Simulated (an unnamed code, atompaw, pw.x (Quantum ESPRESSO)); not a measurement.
**W (Z = 74): does the PAW (atompaw) potential hold in the solid?**

```json
{"Element": "tungsten (W)", "Generator": "atompaw 4.2.0.5", "Type": "PAW", "Functional": "LDA (PW92)", "Relativity": "scalar-relativistic", "Frozen core": "[Xe] 4f14", "Valence charge": "6", "Reference configuration": "5d4 6s1 6p1", "Partial waves": "6s (bound): rc 3.00 bohr; 6s channel at -0.05 Ry: rc 3.00 bohr; 6p (bound): rc 3.00 bohr; 6p channel at 5.2 Ry: rc 3.00 bohr; 5d (bound): rc 3.00 bohr; 5d channel at 3.7 Ry: rc 3.00 bohr; 5f channel at -0.05 Ry: rc 3.00 bohr; 5f channel at 0.3 Ry: rc 3.00 bohr", "Local potential": "bessel scheme, radius 2.70 bohr", "Core correction": "smooth core density matched at 1.90 bohr", "Augmentation charge": "sinc compensation charge, radius 2.30 bohr; PAW radius 3.00 bohr; waves and projectors: custom rrkj gramschmidtortho"}
```

Atomic tests: cutoffs needed: 10 Ry and 18 Ry (the cutoffs (Ry, on a coarse ladder) from which the occupation-weighted sum of valence levels, in a spherical-Bessel basis at the reference potential, stays within 10 and 1 mRy of its value at 400 Ry); ghost test: no extra level below or beside the all-electron valence levels (s, p, d, f tested) (spherical-Bessel basis up to 400 Ry, 20 bohr box); lowest eigenvalue of the overlap operator: 0.21 (p channel).

Crystal test: bcc W in pw.x 7.5, no spin, 15³ k-points, Fermi–Dirac smearing 0.01 Ry, cutoffs 40/400 Ry. The reference is all-electron LAPW (unnamed code) with the same functional, mesh and smearing; V0 and B0 come from Birch–Murnaghan fits to the pressures at five volumes. Errors are pseudo minus all-electron; Δ is the rms difference of the E(V) curves that follow from these fits, minima aligned, over ±6 % about the mean V0. Mesh and smearing are coarse, so the numbers serve the comparison and aren't converged zero-temperature values; the lattice is a test structure that the element need not adopt.

| V (Å³/atom) | P all-electron (GPa) | P pseudo (GPa) |
| --- | --- | --- |
| 14.659 | 18.54 | 65.64 |
| 15.044 | 8.50 | 53.10 |
| 15.430 | -0.34 | 41.87 |
| 15.816 | -8.12 | 31.82 |
| 16.201 | -14.96 | 22.87 |

All-electron: a0 = 3.136 Å (V0 = 15.41 Å³/atom), B0 = 332.7 GPa.

Pseudopotential: mean pressure error (GPa): +42.34. The pressure does not cross zero within the volumes sampled, so no fit is given. The largest radius (3.00 bohr) exceeds half the bond length (2.57 bohr), so the spheres overlap, which is one possible source of error among others. This is a poor potential for the solid.

Q: At the middle volume, how do free energy and pressure move when the wave cutoff is lowered (ecutrho held at 400 Ry)?

A:

| cutoff (Ry) | shift of F (meV/atom) | shift of P (GPa) |
| --- | --- | --- |
| 18 | +43.3 | -0.79 |
| 24 | +14.6 | +0.40 |
| 32 | +1.9 | -0.05 |

Input at the middle volume:

```
&control
  calculation='scf', prefix='x', pseudo_dir='./', outdir='./tmp', tstress=.true., disk_io='none'
/
&system
  ibrav=0, nat=1, ntyp=1, ecutwfc=40, ecutrho=400, nbnd=10,
  occupations='smearing', smearing='fd', degauss=0.01
/
&electrons
  conv_thr=1e-09, mixing_beta=0.4, electron_maxstep=70
/
ATOMIC_SPECIES
W 1.0 W.UPF
CELL_PARAMETERS angstrom
  -1.56832228 1.56832228 1.56832228
  1.56832228 -1.56832228 1.56832228
  1.56832228 1.56832228 -1.56832228
ATOMIC_POSITIONS crystal
W 0.0000 0.0000 0.0000
K_POINTS automatic
15 15 15 0 0 0
```

```bash
pw.x < W.scf.in > W.scf.out
```

Lines of the output:

```
Message from routine setup:
     using ibrav=0 with symmetry is DISCOURAGED, use correct ibrav instead
     lattice parameter (alat)  =       5.1333  a.u.
     unit-cell volume          =     104.1268 (a.u.)^3
     number of electrons       =         6.00
     number of Kohn-Sham states=           10
     kinetic-energy cutoff     =      40.0000  Ry
     charge density cutoff     =     400.0000  Ry
     scf convergence threshold =      1.0E-09
     Exchange-correlation= SLA PW NOGX NOGC
     number of k points=   120  Fermi-Dirac smearing, width (Ry)=  0.0100
     iteration #  1     ecut=    40.00 Ry     beta= 0.40
     total energy              =    -636.27285529 Ry
     estimated scf accuracy    <       0.01291862 Ry
     iteration #  2     ecut=    40.00 Ry     beta= 0.40
     total energy              =    -636.29877209 Ry
     estimated scf accuracy    <       0.00948212 Ry
     iteration #  3     ecut=    40.00 Ry     beta= 0.40
     total energy              =    -636.30603379 Ry
     estimated scf accuracy    <       0.00026008 Ry
     iteration #  4     ecut=    40.00 Ry     beta= 0.40
     total energy              =    -636.30646200 Ry
     estimated scf accuracy    <       0.00000784 Ry
     iteration #  5     ecut=    40.00 Ry     beta= 0.40
     total energy              =    -636.30648512 Ry
     estimated scf accuracy    <       0.00001442 Ry
     iteration #  6     ecut=    40.00 Ry     beta= 0.40
     total energy              =    -636.30648937 Ry
     estimated scf accuracy    <       0.00000107 Ry
     iteration #  7     ecut=    40.00 Ry     beta= 0.40
     total energy              =    -636.30648949 Ry
     estimated scf accuracy    <          6.8E-09 Ry
     iteration #  8     ecut=    40.00 Ry     beta= 0.40
     the Fermi energy is    15.9349 ev
!    total energy              =    -636.30648951 Ry
     estimated scf accuracy    <          1.0E-10 Ry
     smearing contrib. (-TS)   =      -0.00201608 Ry
     The total energy is F=E-TS. E is the sum of the following terms:
     one-electron contribution =      13.05753197 Ry
     hartree contribution      =       0.24356610 Ry
     xc contribution           =     -11.28471885 Ry
     ewald contribution        =     -22.10284822 Ry
     one-center paw contrib.   =    -616.21800443 Ry
     convergence has been achieved in   8 iterations
          total   stress  (Ry/bohr**3)                   (kbar)     P=      418.68
     Message from routine punch:
     Nothing written, as per user request (disk_io='none')
```

The run at the middle volume (120 k-points, 8 iterations) took about 29 s on one core of a shared host (Intel(R) Xeon(R) Platinum 8175M CPU @ 2.50GHz, 96 threads, 755 GiB, load 26).
